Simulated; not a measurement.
## Lu across functionals

```yaml
crystal:
  lattice:
    - [-1.94997, 1.94997, 1.94997]
    - [1.94997, -1.94997, 1.94997]
    - [1.94997, 1.94997, -1.94997]
  atoms:
    - { symbol: Lu, position: [0.00000, 0.00000, 0.00000] }
```

The structure comes from a relaxation in the same program, started in the bcc type, and has space group Im-3m. Whether it is a known phase or the ground state wasn't checked.

Spin–orbit coupling is left out, though it moves levels of the heavy atoms by tenths of an eV or more.

One fixed cell is solved with several functionals by LAPW (all electrons), scalar-relativistically. A positive pressure means that the functional wants a larger cell.

Numerical set-up: a Γ-centred 15×15×15 k mesh, Fermi–Dirac smearing of 0.08 eV, basis error target 0.5 meV/atom, no spin polarisation.

```json
{"setting": "PBE", "P (GPa)": "-0.01", "lowest level at Γ above −25 eV, from the valence-band top or, without a gap, the Fermi level (eV)": "-6.12"}
{"setting": "LDA", "P (GPa)": "-5.07", "lowest level at Γ above −25 eV, from the valence-band top or, without a gap, the Fermi level (eV)": "-6.11"}
{"setting": "PBEsol", "P (GPa)": "-2.49", "lowest level at Γ above −25 eV, from the valence-band top or, without a gap, the Fermi level (eV)": "-6.13"}
{"setting": "r²SCAN", "P (GPa)": "-0.12", "lowest level at Γ above −25 eV, from the valence-band top or, without a gap, the Fermi level (eV)": "-6.37"}
```

Time and hardware: 4 timed runs behind this took 8.6 to 19 s of wall time each, on one thread of AMD EPYC 9R45 (Zen 5) or Intel Xeon Platinum 8488C (Sapphire Rapids). Launch command: `dft run input.yaml --threads 1 --pin off --max-ram 2048MiB --backend cpu --events-out ev --progress --plain --runs-dir out`. The hosts were shared, so the times are rough. The program was a development build.
